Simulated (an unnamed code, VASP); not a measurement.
# One calculation of AlN, two programs

Contents of INCAR:

```
PREC = Accurate
ENCUT = 520
EDIFF = 1E-6
ISMEAR = 0
SIGMA = 0.05
LREAL = F
LASPH = T
NELM = 60
ALGO = Normal
ISIF = 2
LWAVE = F
LCHARG = F
LDIPOL = T
IDIPOL = 3
DIPOL = 0.5 0.5 0.374
GGA = PE
IVDW = 12
NBANDS = 16
```

KPOINTS

```
regular mesh
0
Gamma
  9 9 1
```

File POSCAR:

```
AlN
1.0
    3.1214342214      0.0000000000      0.0000000000
   -1.5607171107      2.7032413320      0.0000000000
    0.0000000000      0.0000000000     17.5000000000
Al N
2 2
Direct
    0.3333333333      0.6666666667      0.2571428571
    0.5000000000      1.0000000000      0.4914285714
    0.6666666667      0.3333333333      0.2571428571
    0.1666666667      1.3333333333      0.4914285714
```

Input for the unnamed code:

```yaml
crystal:
  lattice:
    - [3.1214342214, 0.0, 0.0]
    - [-1.5607171107, 2.703241332, 0.0]
    - [0.0, 0.0, 17.5]
  atoms:
    - { symbol: Al, position: [0.3333333333, 0.6666666667, 0.2571428571] }
    - { symbol: "N", position: [0.6666666667, 0.3333333333, 0.2571428571] }
    - { symbol: Al, position: [0.5, 1.0, 0.4914285714] }
    - { symbol: "N", position: [0.1666666667, 1.3333333333, 0.4914285714] }
basis:
  ecutwfc: 420
kpoints:
  mp_grid: { grid: [9, 9, 1] }
hamiltonian:
  xc: pbe
  dispersion: d3bj
scf:
  occupations: { method: gaussian, width: 0.05 }
output:
  forces: true
  eigenvalues: true
efield:
  axis: 3
  dipole_correction: true
  ramp_width: 0.04
```

Alike in both runs: task single point; functional PBE; dispersion D3(BJ); k mesh 9 × 9 × 1; occupations gaussian, width 0.05 eV; no spin polarisation.

```csv
,VASP,unnamed code
version,VASP 6.6.1,unnamed code
potentials or method,"VASP PAW PBE potentials, release 64 (Al, N)","scalar-relativistic, plane waves, PAW"
plane-wave cutoff (eV),520,420
valence electrons in the cell,16,16
```

```csv
,VASP,unnamed code,unnamed code less VASP
gap on the k mesh at the Fermi level (eV),2.50,2.50,+0.001
least direct gap on the mesh (eV),3.24,3.24,0.000
rms of the force components (eV/Å),0.047,0.047,-0.0001
```

Time and hardware:

|  | unnamed code | VASP |
| --- | --- | --- |
| wall time | 1.5 s | not given |
| run on | 4 threads | 1 core |
| processor | Arm Neoverse V1 | AMD EPYC 7R13 (Zen 3) |
| launch command | `dft run input.yaml --threads 4 --pin off --max-ram 12288MiB --backend cpu --events-out ev --progress --plain --runs-dir out` | `mpirun -np 1 vasp_std > vasp.out` |

Each time is that of a single run on a shared host, so it is rough. A run may also have computed things that aren't shown. The unnamed code was a development build.
